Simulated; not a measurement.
All numbers below come from DFT PBE, scalar-relativistic, plane waves, PAW. All cells share a 420 eV cutoff and Γ-centred k meshes spaced about 0.3 Å⁻¹ or finer (0.25 for metals, 2π included). Collinear spin where magnetic atoms keep a moment.

Temperature and zero-point effects are left out.

Two forms of K4ScTl3 were relaxed alike.

A. (ferromagnetic moments up to 0.4 μB)

```
K Sc Tl
1.0
     6.83682    0.00000    0.00000
     0.00000    6.83682    0.00000
     0.00000    0.00000    6.83682
K Sc Tl
4 1 3
Direct
  0.00000 0.50000 0.50000
  0.50000 0.00000 0.50000
  0.50000 0.50000 0.00000
  0.50000 0.50000 0.50000
  0.00000 0.00000 0.00000
  0.50000 0.00000 0.00000
  0.00000 0.50000 0.00000
  0.00000 0.00000 0.50000
```

B. (no moments)

```
K Sc Tl
1.0
     3.98154    2.29874    5.42229
    -3.98154    2.29874    5.42229
     0.00000   -4.59749    5.42229
K Sc Tl
4 1 3
Direct
  0.50000 0.50000 0.00000
  0.00000 0.50000 0.50000
  0.50000 0.00000 0.50000
  0.50000 0.50000 0.50000
  0.00000 0.00000 0.00000
  0.00000 0.00000 0.50000
  0.50000 0.00000 0.00000
  0.00000 0.50000 0.00000
```

Question: Which is lower in energy, and by how much?

Answer: B is lower, by 79 meV/atom. A has space group Pm-3m (No. 221), 39.9 Å³/atom and no gap on its mesh; B has space group R-3m (No. 166), 37.2 Å³/atom and no gap. Counting all near atoms (those within 1.25 times the shortest distance at each site; a plus sign parts nearer from farther groups), A has K 6, Sc 6, Tl 6 and B has K 6+6, Sc 6+6, Tl 6+6. Their magnetic states differ too. The denser one is the lower, and pressure would at first widen the difference. Even the lower one lies +0.18 eV/atom against the reference forms of the elements (uncorrected), so neither is stable at this level. In A, K on a site of symmetry 4/mmm has 2 K at 3.42 Å and 4 Tl at 3.42 Å; around Sc lie 6 Tl at 3.42 Å; around Tl lie 2 Sc at 3.42 Å and 4 K at 3.42 Å; 1 more site not described. In B, around K on a site of symmetry 2/m lie 2 K at 3.55 Å, 4 Tl at 3.55 Å, 4 K at 3.98 Å and 2 Sc at 3.98 Å; Sc has 6 Tl at 3.55 Å and 6 K at 3.98 Å; around Tl lie 2 Sc at 3.55 Å, 4 K at 3.55 Å, 4 Tl at 3.98 Å and 2 K at 3.98 Å; 1 more site not described. Both come from trial cells of a structure search, whose lowest cell (P1, 42.2 Å³/atom) lies 149 meV/atom below the lower of the two.

These runs have no spin–orbit coupling, which can matter for Tl. Another magnetic order may lie lower. Trial moments fell under 0.15 μB along the way in R-3m; another start might hold them. With atoms moved at random, B (by 149 meV/atom) fell into a lower structure. A had no clear such test and can be a saddle point. Some candidate types were left out of the draw beforehand, so a known form may be missing.

Wall times with 8 atoms in the input, where recorded: PBE single point, 33 s; PBE cell relaxation (3 runs), 2.3 to 19 min each. They ran on one thread of Intel Xeon at 2.7 GHz. Launch command: `dft run input.yaml --threads 1 --pin off --max-ram 2560MiB --backend cpu --events-out ev --progress --plain --runs-dir out`. This isn't a like-for-like benchmark. The hosts were shared, so the times are rough. The program was a development build.
